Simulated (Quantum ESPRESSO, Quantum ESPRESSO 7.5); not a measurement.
## 2H-MoS2, 3 layers, AA' stacking: a series in the field along the normal

Aim: how the results for 2H-MoS2, 3 layers, AA' stacking change with the field along the normal.

Main program and level: Quantum ESPRESSO 7.5; plane-wave DFT, PBE, GBRV ultrasoft pseudopotentials (geometry by pw.x at PBE-D3(BJ), GBRV ultrasoft).

**1. The starting structure**

The cell holds 9 atoms: 6 S and 3 Mo. Its edges and angles: a = 3.180 Å, b = 3.180 Å, c = 33.188 Å, α = 90.0°, β = 90.0°, γ = 120.0°. It derives from MoS2. Vacuum lies along c.

Set-up: Cell and atoms are relaxed without a field with a D3(BJ) correction and then held. Sawtooth field with dipole correction, 17 Å of vacuum in the starting cell, Fermi-Dirac smearing of 0.002 Ry; bands along a path at each field.

Members -0.05, 0.1, -0.1, 0.2, -0.2, 0.3 and -0.3 took the same steps and show in the table alone.

**2. Variable-cell relaxation of the reference**

What the set-up leaves free in this member is relaxed.

Contents of ref.relax.in:

```
&control
  prefix = 'ref.relax'
  outdir = './out'
  pseudo_dir = './pseudo'
  nstep = 80
  forc_conv_thr = 0.0004
  calculation = 'vc-relax'
  etot_conv_thr = 1e-06
/
&system
  ibrav = 0
  nat = 9
  ntyp = 2
  ecutwfc = 50
  ecutrho = 250
  vdw_corr = 'grimme-d3'
  dftd3_version = 4
  occupations = 'smearing'
  smearing = 'fd'
  degauss = 0.004
/
&electrons
  conv_thr = 1e-09
  mixing_beta = 0.4
  electron_maxstep = 120
  mixing_mode = 'plain'
/
&ions
/
&cell
  cell_dofree = '2Dxy'
  press_conv_thr = 0.3
/
ATOMIC_SPECIES
  S   32.0600  s_pbe_v1.4.uspp.F.UPF
  Mo  95.9500  mo_pbe_v1.uspp.F.UPF
CELL_PARAMETERS angstrom
  3.18000000000000 0.00000000000000 0.00000000000000
  -1.59000000000000 2.75396078403451 0.00000000000000
  0.00000000000000 0.00000000000000 33.18779321399875
ATOMIC_POSITIONS crystal
  S   0.333333333300 0.666666666700 0.256118264483
  Mo  0.000000000000 0.000000000000 0.305271845093
  S   0.333333333300 0.666666666700 0.354425425703
  S   0.000000000000 0.000000000000 0.450846419390
  Mo  0.333333333300 0.666666666700 0.500000000000
  S   0.000000000000 0.000000000000 0.549153580610
  S   0.333333333300 0.666666666700 0.645574574297
  Mo  0.000000000000 0.000000000000 0.694728154907
  S   0.333333333300 0.666666666700 0.743881735517
K_POINTS automatic
  12 12 1 0 0 0
```

On the command line:

```bash
$ OMP_NUM_THREADS=1 mpirun -n 4 pw.x -nk 4 -in ref.relax.in > ref.relax.out
```

Output:

```text
Program PWSCF v.7.5 starts
[citation notice left out]

     Parallel version (MPI & OpenMP), running on       4 processor cores
     Number of MPI processes:                 4
     Threads/MPI process:                     1

     MPI processes distributed on     1 nodes
[...]
Current dimensions of program PWSCF are:
     Max number of different atomic species (ntypx) = 10
     Max number of k-points (npk) =  40000
     Max angular momentum in pseudopotentials (lmaxx) =  4
     Message from routine setup:
     using ibrav=0 with symmetry is DISCOURAGED, use correct ibrav instead

     K-points division:     npool     =       4
     Subspace diagonalization in iterative solution of the eigenvalue problem:
     a serial algorithm will be used

     G-vector sticks info
     --------------------
     sticks:   dense  smooth     PW     G-vecs:    dense   smooth      PW
     Sum         625     499    151               130575    93877   15629

     Using Slab Decomposition

     bravais-lattice index     =            0
     lattice parameter (alat)  =       6.0093  a.u.
     unit-cell volume          =    1961.3714 (a.u.)^3
     number of atoms/cell      =            9
     number of atomic types    =            2
     number of electrons       =        78.00
     number of Kohn-Sham states=           47
     kinetic-energy cutoff     =      50.0000  Ry
     charge density cutoff     =     250.0000  Ry
     scf convergence threshold =      1.0E-09
     mixing beta               =       0.4000
     number of iterations used =            8  plain     mixing
     energy convergence thresh.=      1.0E-06
     force convergence thresh. =      4.0E-04
     press convergence thresh. =      3.0E-01
     Exchange-correlation= SLA  PW   PBE  PBE
                           (   1   4   3   4   0   0   0)
     nstep                     =           80

     celldm(1)=   6.009329  celldm(2)=   0.000000  celldm(3)=   0.000000
     celldm(4)=   0.000000  celldm(5)=   0.000000  celldm(6)=   0.000000

     crystal axes: (cart. coord. in units of alat)
               a(1) = (   1.000000   0.000000   0.000000 )
               a(2) = (  -0.500000   0.866025   0.000000 )
               a(3) = (   0.000000   0.000000  10.436413 )

     reciprocal axes: (cart. coord. in units 2 pi/alat)
               b(1) = (  1.000000  0.577350 -0.000000 )
               b(2) = (  0.000000  1.154701  0.000000 )
               b(3) = (  0.000000 -0.000000  0.095818 )

     PseudoPot. # 1 for S  read from file:
     ./pseudo/s_pbe_v1.4.uspp.F.UPF
     Pseudo is Ultrasoft + core correction, Zval =  6.0
     Generated by new atomic code, or converted to UPF format
     Using radial grid of  907 points,  6 beta functions with:
                l(1) =   0
                l(2) =   0
                l(3) =   1
                l(4) =   1
                l(5) =   2
                l(6) =   2
     Q(r) pseudized with  8 coefficients,  rinner =    1.300   1.300   1.300
                                                       1.300   1.300

     PseudoPot. # 2 for Mo read from file:
     ./pseudo/mo_pbe_v1.uspp.F.UPF
     Pseudo is Ultrasoft + core correction, Zval = 14.0
     Generated by new atomic code, or converted to UPF format
     Using radial grid of  889 points,  6 beta functions with:
                l(1) =   0
                l(2) =   0
                l(3) =   1
                l(4) =   1
                l(5) =   2
                l(6) =   2
     Q(r) pseudized with  6 coefficients,  rinner =    1.000   1.000   1.000
                                                       1.000   1.000

     atomic species   valence    mass     pseudopotential
     S                 6.00    32.06000     S ( 1.00)
     Mo               14.00    95.95000     Mo( 1.00)

     12 Sym. Ops. (no inversion) found

   Cartesian axes

     site n.     atom                  positions (alat units)
         1        S      tau(   1) = (  -0.0000000   0.5773503   2.6729560  )
         2        Mo     tau(   2) = (   0.0000000   0.0000000   3.1859430  )
         3        S      tau(   3) = (  -0.0000000   0.5773503   3.6989301  )
         4        S      tau(   4) = (   0.0000000   0.0000000   4.7052194  )
         5        Mo     tau(   5) = (  -0.0000000   0.5773503   5.2182065  )
         6        S      tau(   6) = (   0.0000000   0.0000000   5.7311935  )
         7        S      tau(   7) = (  -0.0000000   0.5773503   6.7374829  )
         8        Mo     tau(   8) = (   0.0000000   0.0000000   7.2504699  )
         9        S      tau(   9) = (  -0.0000000   0.5773503   7.7634570  )

     --------------------------------------------
     DFT-D3 Dispersion Correction (3-body terms):
     --------------------------------------------
       Reference C6 values for interpolation:

         atom   Coordination number   C6
         S          0.000           268.01
         S          0.995           261.99
         S          1.990           251.62
         Mo         0.000          1691.79
         Mo         1.942          1004.01
         Mo        11.056           674.22

       Values used:

         atom   Coordination number  R0_AB[au]  C6      C8
         S          3.608            3.128    251.62  12327.25
         Mo         9.923            3.547    674.22  77634.20
         S          3.662            3.128    251.62  12327.25
         S          3.663            3.128    251.62  12327.25
         Mo         9.932            3.547    674.22  77634.20
         S          3.663            3.128    251.62  12327.25
         S          3.662            3.128    251.62  12327.25
         Mo         9.923            3.547    674.22  77634.20
         S          3.608            3.128    251.62  12327.25

         Molecular C6 ( Ry / a.u.^6 ) =     29912.92

     number of k points=    19  Fermi-Dirac smearing, width (Ry)=  0.0040
                       cart. coord. in units 2pi/alat
        k(    1) = (   0.0000000   0.0000000   0.0000000), wk =   0.0138889
        k(    2) = (   0.0000000   0.0962250   0.0000000), wk =   0.0833333
        k(    3) = (   0.0000000   0.1924501   0.0000000), wk =   0.0833333
        k(    4) = (   0.0000000   0.2886751   0.0000000), wk =   0.0833333
        k(    5) = (   0.0000000   0.3849002   0.0000000), wk =   0.0833333
        k(    6) = (   0.0000000   0.4811252   0.0000000), wk =   0.0833333
        k(    7) = (   0.0000000  -0.5773503   0.0000000), wk =   0.0416667
        k(    8) = (   0.0833333   0.1443376   0.0000000), wk =   0.0833333
[...]
CASE: enthalpy          _new < enthalpy          _old

     new trust radius        =       0.0083673143 bohr
     new conv_thr            =       0.0000000001 Ry

     new unit-cell volume =   1916.37824 a.u.^3 (   283.97796 Ang^3 )
     density =      2.80799 g/cm^3

CELL_PARAMETERS (angstrom)
   3.143314322   0.000000000   0.000000000
  -1.571657161   2.722190055   0.000000000
   0.000000000   0.000000000  33.187793214

ATOMIC_POSITIONS (crystal)
S                0.3333333333        0.6666666667        0.2579413848
Mo               0.0000000000        0.0000000000        0.3053373824
S                0.3333333333        0.6666666667        0.3527343307
S               -0.0000000000        0.0000000000        0.4525675169
Mo               0.3333333333        0.6666666667        0.5000000000
S               -0.0000000000       -0.0000000000        0.5474324831
S                0.3333333333        0.6666666667        0.6472656693
Mo              -0.0000000000       -0.0000000000        0.6946626176
S                0.3333333333        0.6666666667        0.7420586152

[...]
NEW-OLD atomic charge density approx. for the potential
     New effective cutoffs (rho, wfc):  255.75   51.16

     Check: negative core charge=   -0.000001

     negative rho (up, down):  3.011E-03 0.000E+00

     total cpu time spent up to now is      330.8 secs

     per-process dynamical memory:   205.1 Mb

[...]
!    total energy              =    -563.43148497 Ry
[...]
Total force =     0.004159     Total SCF correction =     0.000046
[...]
number of bfgs steps    =   3
[...]
new trust radius        =       0.0086301999 bohr
[...]
!    total energy              =    -563.43158385 Ry
[...]
Total force =     0.002976     Total SCF correction =     0.000049
[...]
number of bfgs steps    =   4
[...]
new trust radius        =       0.0119688473 bohr
[...]
!    total energy              =    -563.43397314 Ry
[...]
Total force =     0.013142     Total SCF correction =     0.000006
[...]
number of bfgs steps    =  18
[...]
new trust radius        =       0.0385207361 bohr
[...]
iteration # 11     ecut=    50.00 Ry     beta= 0.40
[...]
negative rho (up, down):  3.384E-03 0.000E+00

[...]
End of self-consistent calculation

          k = 0.0000 0.0000 0.0000 ( 11697 PWs)   bands (ev):

   -57.6805 -57.6781 -57.6781 -31.8307 -31.8278 -31.8278 -31.5979 -31.5979
   -31.5938 -31.5938 -31.5937 -31.5937 -11.1252 -11.0062 -10.8991  -9.8719
    -9.6778  -9.5207  -2.9489  -2.5591  -2.1475   0.5753   0.5822   0.5822
     0.6033   0.6033   0.6048   0.6048   1.2928   1.6923   1.6923   1.7229
     1.7229   1.7349   1.7349   2.1362   2.8577   3.4527   3.7790   5.9751
     5.9751   5.9940   5.9940   6.0075   6.0075   6.1666   6.1666

          k = 0.0000 0.0969 0.0000 ( 11727 PWs)   bands (ev):

   -57.6777 -57.6753 -57.6753 -31.8253 -31.8224 -31.8224 -31.6256 -31.6214
   -31.6214 -31.6042 -31.6000 -31.6000 -11.0189 -10.9008 -10.7940  -9.8219
    -9.6330  -9.4813  -2.8291  -2.4429  -2.0303   0.3315   0.3437   0.3716
     0.3739   0.6907   0.7132   0.7161   0.8832   1.2238   1.5223   1.5549
     1.5684   1.8335   1.9691   2.3922   2.8529   3.3605   3.5964   5.8637
     5.8745   5.8863   5.9616   5.9925   6.0211   6.0367   6.0837

          k = 0.0000 0.1938 0.0000 ( 11702 PWs)   bands (ev):

   -57.6702 -57.6677 -57.6677 -31.8104 -31.8075 -31.8075 -31.7006 -31.6963
   -31.6963 -31.6213 -31.6171 -31.6171 -10.7155 -10.6008 -10.4956  -9.6792
    -9.5057  -9.3701  -2.5204  -2.1525  -1.7474  -0.2176  -0.2131  -0.1551
    -0.1073   0.2728   0.5132   0.9895   1.0157   1.0272   1.1271   1.1621
     1.1766   1.8418   2.0450   2.4142   2.7391   2.9831   3.0584   5.3959
     5.5312   5.7047   5.7445   5.7696   5.8377   5.9249   5.9861

          k = 0.0000 0.2907 0.0000 ( 11678 PWs)   bands (ev):

   -57.6598 -57.6573 -57.6573 -31.8018 -31.7973 -31.7973 -31.7900 -31.7871
   -31.7871 -31.6445 -31.6403 -31.6403 -10.2626 -10.1558 -10.0559  -9.4667
    -9.3187  -9.2089  -2.2284  -1.9349  -1.6280  -0.8088  -0.7969  -0.5791
    -0.5604  -0.2955  -0.2086   0.6764   0.7162   0.7377   1.4090   1.4488
     1.4660   1.5942   1.8031   2.0911   2.3792   2.4545   2.4714   5.1458
     5.3866   5.4848   5.5741   5.6563   5.6993   6.0183   6.2932

          k = 0.0000 0.3877 0.0000 ( 11728 PWs)   bands (ev):

   -57.6494 -57.6469 -57.6469 -31.9014 -31.8967 -31.8967 -31.7694 -31.7667
   -31.7667 -31.6677 -31.6635 -31.6635  -9.7456  -9.6546  -9.5669  -9.2266
    -9.1135  -9.0373  -2.3173  -2.1442  -1.9898  -1.3205  -1.2233  -1.0009
    -0.8780  -0.6332  -0.4631   0.3030   0.3453   0.3685   1.3012   1.4740
     1.6944   1.8108   1.8717   1.9088   2.0898   2.2118   2.2818   5.3254
     5.3801   5.4470   5.5071   5.5481   5.8294   6.4257   6.7260

          k = 0.0000 0.4846 0.0000 ( 11736 PWs)   bands (ev):

   -57.6417 -57.6393 -57.6393 -31.9733 -31.9686 -31.9686 -31.7544 -31.7516
   -31.7516 -31.6846 -31.6804 -31.6803  -9.3013  -9.2348  -9.1677  -9.0219
    -8.9503  -8.9104  -2.6538  -2.5158  -2.3986  -1.7113  -1.6084  -1.4717
    -1.0776  -0.8025  -0.5897   0.0608   0.1045   0.1289   1.1483   1.2834
     1.4292   2.0755   2.1594   2.2189   2.2568   2.3730   2.4515   5.4359
     5.4726   5.5026   5.6979   5.8452   6.0127   6.7163   7.0149

[...]
the Fermi energy is     4.2465 ev

!    total energy              =    -563.43435419 Ry
     estimated scf accuracy    <          2.6E-11 Ry
     smearing contrib. (-TS)   =      -0.00000028 Ry
     internal energy E=F+TS    =    -563.43435391 Ry

     The total energy is F=E-TS. E is the sum of the following terms:
     one-electron contribution =   -5879.69586071 Ry
     hartree contribution      =    2952.95385126 Ry
     xc contribution           =    -108.96004552 Ry
     ewald contribution        =    2472.51321200 Ry
     DFT-D3 Dispersion         =      -0.24551094 Ry

     convergence has been achieved in  11 iterations

     negative rho (up, down):  3.384E-03 0.000E+00

     Forces acting on atoms (cartesian axes, Ry/au):

     atom    1 type  1   force =    -0.00000000   -0.00000000    0.00192164
     atom    2 type  2   force =    -0.00000000   -0.00000000   -0.00041763
     atom    3 type  1   force =    -0.00000000   -0.00000000   -0.00188903
     atom    4 type  1   force =    -0.00000000    0.00000000    0.00132030
     atom    5 type  2   force =    -0.00000000   -0.00000000    0.00000000
     atom    6 type  1   force =     0.00000000    0.00000000   -0.00132030
     atom    7 type  1   force =     0.00000000    0.00000000    0.00188903
     atom    8 type  2   force =     0.00000000    0.00000000    0.00041763
     atom    9 type  1   force =    -0.00000000   -0.00000000   -0.00192164

     Total force =     0.004285     Total SCF correction =     0.000016

     Computing stress (Cartesian axis) and pressure

     negative rho (up, down):  3.384E-03 0.000E+00
          total   stress  (Ry/bohr**3)                   (kbar)     P=       -2.53
  -0.00001899   0.00000000   0.00000000           -2.79        0.00        0.00
  -0.00000000  -0.00001899   0.00000000           -0.00       -2.79        0.00
   0.00000000   0.00000000  -0.00001354            0.00        0.00       -1.99

     Energy error            =      3.8E-04 Ry
     Gradient error          =      1.9E-03 Ry/Bohr
     Cell gradient error     =      2.8E+00 kbar

     number of scf cycles    =  20
     number of bfgs steps    =  19

     enthalpy           old  =    -563.4339731375 Ry
     enthalpy           new  =    -563.4343541920 Ry

     CASE: enthalpy          _new < enthalpy          _old

     new trust radius        =
```

It took 42 min on 4 MPI ranks of Arm Neoverse V1, shared host; peak memory 1.3 GiB.

Relaxation path (22 of 24):

```tsv
step	energy less that of the first step (eV)	largest force (eV/Å)	volume (Å³)
1	0.0000	1.2630	290.65
2	-0.2049	0.7550	287.26
3	-0.2942	0.1311	283.93
4	-0.2959	0.0626	283.98
5	-0.2972	0.0390	284.48
6	-0.2981	0.0534	285.26
8	-0.2987	0.0301	285.80
9	-0.2990	0.0392	285.93
10	-0.2995	0.0488	286.06
11	-0.3003	0.0591	286.20
12	-0.3015	0.0707	286.36
13	-0.3033	0.0846	286.55
14	-0.3059	0.1014	286.78
15	-0.3096	0.1225	287.03
16	-0.3146	0.1408	287.34
17	-0.3210	0.1608	287.63
19	-0.3297	0.1462	287.67
20	-0.3349	0.0494	286.53
21	-0.3359	0.0077	285.80
22	-0.3359	0.0052	285.73
23	-0.3359	0.0027	285.74
24	-0.3351	0.0029	285.74
```

```tsv
cell as run	before	after	change
a (Å)	3.180	3.153	-0.8 %
b (Å)	3.180	3.153	-0.8 %
```

The atoms that moved most (Å, along periodic axes as changes of fractional coordinates times the final cell, across vacuum about the mean position):

```tsv
atom	dx	dy	dz	length
S9	0.000	0.000	-0.413	0.413
S1	0.000	0.000	0.413	0.413
Mo8	0.000	0.000	-0.348	0.348
Mo2	0.000	0.000	0.348	0.348
S7	0.000	0.000	-0.282	0.282
S3	0.000	0.000	0.282	0.282
S6	0.000	0.000	-0.066	0.066
S4	0.000	0.000	0.066	0.066
```

 The last row is no step: it is a fresh SCF in the final cell with a new plane-wave basis, +1 meV from the row before.

Read from the output:

| Property | Result |
| --- | --- |
| free energy | -7665.9151 eV |
| Fermi energy | 4.265 eV |

(Part 1 of 4 ends here.)

[Logs are printed without paths, hosts, clocks, repeated set-up lines and the standing remarks that a program may print on its own settings, such as how far it seeks lower states.]

[Hosts, paths, dates, database ids (printed as entryN), source tags and the programs' standing remarks are cut or masked in the printed files.]

[Maps of the electrostatic potential energy from the unnamed code leave out the sawtooth potential of an applied field or a dipole correction, so their vacuum need not be flat; planar profiles and work functions include it.]
